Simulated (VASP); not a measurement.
Here is a VASP 6.6.1 calculation.

The input INCAR:

```
SYSTEM = PbSe
PREC     = Accurate       ! precision mode
ENCUT    = 520            ! plane-wave cutoff, eV
EDIFF    = 1E-6           ! SCF threshold, eV
ISMEAR   = 0              ! smearing method
SIGMA    = 0.03           ! smearing width, eV
LREAL    = .FALSE.        ! projectors in reciprocal space
LASPH    = .TRUE.         ! aspherical terms in the spheres
NELM     = 120            ! most SCF steps
ALGO     = Fast           ! electronic algorithm
ISIF     = 2              ! what is computed and relaxed
LWAVE    = .FALSE.        ! write WAVECAR
LCHARG   = .FALSE.        ! write CHGCAR
LDIPOL   = .TRUE.       
IDIPOL   = 3            
DIPOL    = 0.5 0.5 0.500
GGA      = PE             ! functional
IBRION   = 2              ! ionic algorithm
NSW      = 90             ! ionic steps
EDIFFG   = -0.01          ! ionic threshold
KPAR     = 2
```

File KPOINTS:

```
Automatic mesh
0
G
  6 6 1
  0 0 0
```

POSCAR

```
PbSe
1.0
    4.3274935000      0.0000000000      0.0000000000
    0.0000000000      4.3274935000      0.0000000000
    0.0000000000      0.0000000000     23.1800000000
Pb Se
4 4
Direct
    0.0000000000      0.0000000000      0.3019844700
    0.5000000000      0.5000000000      0.4339948200
    0.0000000000      1.0000000000      0.5660051800
    0.5000000000      0.5000000000      0.6980155300
    0.5000000000      0.5000000000      0.3019844700
    0.0000000000      1.0000000000      0.4339948200
    0.5000000000      0.5000000000      0.5660051800
    0.0000000000      1.0000000000      0.6980155300
```

Potentials or basis: VASP PAW PBE potentials, release 64 (Pb_d, Se).

Launch:

```sh
$ cat potpaw_PBE.64/Pb_d/POTCAR potpaw_PBE.64/Se/POTCAR > POTCAR
$ mpirun -np 2 vasp_std > vasp.out
```

Problem. What does it give for the energy gained by relaxing?

Solution. 15.1 meV/atom.

Problem. What does it give for the band gap on the k mesh?

Solution. 1.13 eV, direct.

Forces on the atoms (eV/Å):
```
Pb   0.000  0.000 -0.009
Pb   0.000  0.000 -0.005
Pb   0.000  0.000  0.005
Pb   0.000  0.000  0.009
Se   0.000  0.000  0.004
Se   0.000  0.000  0.000
Se   0.000  0.000  0.000
Se   0.000  0.000 -0.004
```

Caveat: spin-orbit coupling is left out, which as a rule narrows the gap of such compounds by several tenths of an eV.

Cost: the PBE relaxation behind this (8 atoms in its input) took 29 min on 2 MPI ranks of Intel Xeon Platinum 8488C (Sapphire Rapids). The host was shared, so the time is rough.
